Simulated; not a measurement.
## What DFT gives for LaGeS

```xyz
6
Lattice="4.0228 -0.0319 -0.0486 -0.0319 3.9514 -0.0019 -0.1060 -0.0041 8.7226" Properties=species:S:1:pos:R:3 pbc="T T T"
Ge    0.0162    2.1649    5.6975
Ge    2.0369    0.0156    3.0699
S     3.6928    3.8540    8.3864
S     1.8544    1.5997    8.5702
La    0.0507    1.9244    2.5848
La    1.7346    0.0554    6.2122
```

The numbers come from plane-wave PAW DFT: PBE, no spin polarisation, 420 eV, 5×5×2 (shifted by 0, 0.5, 0.5 steps) k points, fermi-dirac occupations (width 0.1 eV). Nothing was relaxed.

Question: Where is the largest force?

Answer: The largest is on Ge1: 3.52 eV/Å, components (-2.98, -1.35, -1.31). It makes 156° with the line to a nearest neighbour, La6 at 2.55 Å, pointing away from it.

Question: What does the stress say?

Answer: The pressure is 8.7 GPa (compression positive), so with the atoms held at these fractions the cell would first expand; the forces are large, so a full relaxation may end otherwise. The principal stresses -2.5, 11.0, 17.5 GPa differ, so its shape would change too.

Question: Metal or insulator?

Answer: It is a metal, with about 4.6 states/eV a cell as the mean within 0.25 eV of the Fermi level, mostly Ge p (38 %), S p (25 %) and La d (23 %).

Question: Give the Bader charges.

Answer: Bader charges in e: La +1.24 to +1.28, Ge -0.84 to -0.65, S -0.52. In the mean La gives up most and Ge takes most.

Origin: a cell with some sites substituted, so it need not be a known compound. Caveats: many states at the Fermi level without spin polarisation, so a magnetic state may lie lower; the k mesh is coarse if the cell is a metal; atoms or cell far from equilibrium; f levels without a U or exact exchange are poorly placed.

Timing: the run behind this (6 atoms in its input) took 76 s of wall time on 2 threads (processor not recorded). The program was a development build.
